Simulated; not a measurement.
Put Mg3CdSe4 in P-43m (No. 215): Mg on 3d; Cd on 1b; Se on 4e. The guess for Mg3CdSe4 was made by a generator: species swapped into a database cell of MgZn3S4, with Cd on the Mg sites, Mg on the Zn sites and Se on the S sites.

The calculation used DFT PBE, scalar-relativistic, plane waves, PAW. Cutoff 420 eV, Γ-centred mesh, Gaussian smearing, no spin polarisation.

Formation energies are uncorrected and refer to the elements' standard structures at the same level.

Problem. Which cell and coordinates does it relax to?

Solution.

Space group P-43m (No. 215). a = 6.043 Å, b = 6.043 Å, c = 6.043 Å, α = 90.00°, β = 90.00°, γ = 90.00°
| atom | site | symmetry | x | y | z |
| --- | --- | --- | --- | --- | --- |
| Mg | 3d | -42.m | 0.0000 | 0.0000 | 0.5000 |
| Cd | 1b | -43m | 0.5000 | 0.5000 | 0.5000 |
| Se | 4e | .3m | 0.7558 | 0.7558 | 0.2442 |

Mg is surrounded by 4 Se at 2.60 Å; around Cd lie 4 Se at 2.68 Å; around Se lie 3 Mg at 2.60 Å and 1 Cd at 2.68 Å. Another local minimum with the same sites may exist.

Problem. And its energy and gap?

Solution. The formation energy is −1.099 eV/atom and the gap on the 6×6×6 mesh of the 8-atom cell is 1.93 eV. A negative formation energy is needed for stability but isn't enough: competing phases decide.

The last run used Gaussian smearing of 0.02 eV. Kohn–Sham gaps at this level usually fall short of measured ones. The reference form of Se is held partly by dispersion forces, which this level lacks. A later test with randomly moved atoms came back to the same energy, though modes that don't fit the test's cell weren't probed.

Run times: of two of the runs behind this (PBE cell relaxation; inputs of 8 atoms), the shorter took 8.6 s of wall time and the longer 44 s, on one thread of Intel Xeon Platinum 8559C (Emerald Rapids). Launch command: `dft run input.yaml --threads 1 --pin off --max-ram 2560MiB --backend cpu --events-out ev --progress --plain --runs-dir out`. The hosts were shared, and the program was a development build.
